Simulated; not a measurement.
**GdTl3: Tl on a Gd site + Gd on a Tl site**

Level of theory: r2SCAN, collinear spin, scalar-relativistic; plane waves to 500 eV (PAW set soft_2), k-mesh 3×3×3.

The relaxed host crystal (no gap at this level of theory):

```
Gd Tl
1.0
     4.74885    0.00000    0.00000
     0.00000    4.74885    0.00000
     0.00000    0.00000    4.74885
Gd Tl
1 3
Direct
  0.00000 0.00000 0.00000
  0.00000 0.50000 0.50000
  0.50000 0.50000 0.00000
  0.50000 0.00000 0.50000
```

Supercell of 16 atoms, rows of the matrix [[-1,1,1],[1,-1,1],[1,1,-1]] times the cell vectors; Tl on a Gd site at (0.000, 0.000, 0.000); Gd on a Tl site at (1.000, -0.500, 0.500) in fractions of the cell above. Atoms are relaxed at the host's cell, from a start shaken by 0.03 Å near the defect.

```tsv
charge	moment of the cell (μB)	gap of the cell on the mesh (eV)
0	30.09	0.00
```

At charge 0 the unpaired electrons sit on atoms with moments (μB): 4 Gd of 7.20 to 7.40.

Formation energy of the neutral defect: 1.35 eV; no atoms are exchanged with the outside, so it hangs on no chemical potential.

Caveats: Gd without a U keeps its half-filled shell, but its 4f levels lie too near the Fermi level; open f or d shells may hold a state above the lowest; small supercell, so energies and levels can be off by tenths of an eV; one random start near the defect, so other minima are possible.

Exchanging a Gd and a Tl atom costs 1.35 eV, so the ordered arrangement is clearly favoured over this antisite pair, and thermal disorder of this kind should be scarce in equilibrium. The probable reason is chemical: Gd is the more electropositive metal, and in the ordered structure it is surrounded only by Tl. The exchange gives up some of these favourable Gd–Tl contacts for like-atom ones. Size mismatch may add to the cost, but the total energy doesn't separate the two contributions.

The Gd moments of 7.20 to 7.40 μB fit a half-filled 4f shell with a smaller, parallel contribution from the valence electrons, chiefly Gd 5d, polarized by intra-atomic exchange. Gd thus keeps its local 4f moment on the Tl site as well. The cell moment of 30.09 μB reflects parallel alignment of these moments; it doesn't establish ferromagnetism as the ground state, since no antiparallel arrangement was compared. Nor does the pair energy give the cost of either antisite alone, which would depend on the chemical potentials.

Wall times, where recorded: r2SCAN single point (16 atoms), 22 s; r2SCAN cell relaxation (4 atoms), 22 s; r2SCAN relaxation (16 atoms), 5.4 min. They ran on 8 threads of AMD EPYC 7R43 (Zen 3). Launch command: `dft run input.yaml --threads 8 --pin off --max-ram 14336MiB --backend cpu --events-out ev --progress --plain --runs-dir out`. Each time covers all that its run computed. The machines were shared with other jobs. The program was a development build.
